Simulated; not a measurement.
System: ErN (rock salt type), 2 atoms in the cell.

Theory: PBE, all-electron LAPW, point nucleus.

k-mesh 8×8×8 Γ-centred; Fermi–Dirac smearing of 0.1 eV; no spin polarisation; no spin–orbit coupling.

```xyz
2
Lattice="0.0000 2.4200 2.4200 2.4200 0.0000 2.4200 2.4200 2.4200 0.0000" Properties=species:S:1:pos:R:3 pbc="T T T"
Er    0.0000    0.0000    0.0000
N     2.4200    2.4200    2.4200
```

(1) Would the cell expand or shrink if it were free to relax?

Results:

(1) The pressure is -1.04 GPa, so at these settings the cell is stretched and would shrink.

The k-mesh is modest, so these values aren't fully converged in k. The open f shell is treated without spin here, so this is a model state and not the ground state.
